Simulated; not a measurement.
**Relaxing molybdenum (omega (AlB2-type))**

Method: DFT, revPBE, plane waves (420 eV) with PAW, scalar-relativistic. The PAW files were generated under PBE, with cores re-solved for the functional.

k-point mesh 8×8×11, Fermi-Dirac smearing 0.1 eV, no spin polarisation. Cell and atoms relax.

Starting structure:

```
Mo
1.0
     4.44943    0.00000    0.00000
    -2.22472    3.85332    0.00000
     0.00000    0.00000    2.72750
Mo
3
Direct
  0.00000 0.00000 0.00000
  0.33333 0.66667 0.50000
  0.66667 0.33333 0.50000
```

Question: The pressure at the start is 10.7 GPa. By how much does the volume change?

Answer: From 15.59 to 16.29 Å³ per atom, 4.5 %. The final cell has a = 4.684 Å, c = 2.572 Å (c/a = 0.549).

Question: How much energy does the relaxation gain?

Answer: 130.4 meV per atom.

Path of the relaxation (the plane waves are chosen anew near the end, which can shift the energy a little):

```tsv
step	E − E(final) (meV/atom)	V (Å³/atom)	P (GPa)	max force (eV/Å)
0	130.41	15.588	10.72	0.000
1	36.37	16.842	-7.44	0.000
2	8.12	16.693	-5.42	0.000
3	0.39	16.285	0.17	0.000
4	0.20	16.289	0.04	0.000
5	0.00	16.289	0.04	0.000
```

The revPBE relaxation behind this (3 atoms in its input) needed 10 s of wall time on 2 threads (processor not recorded). The program was a development build.
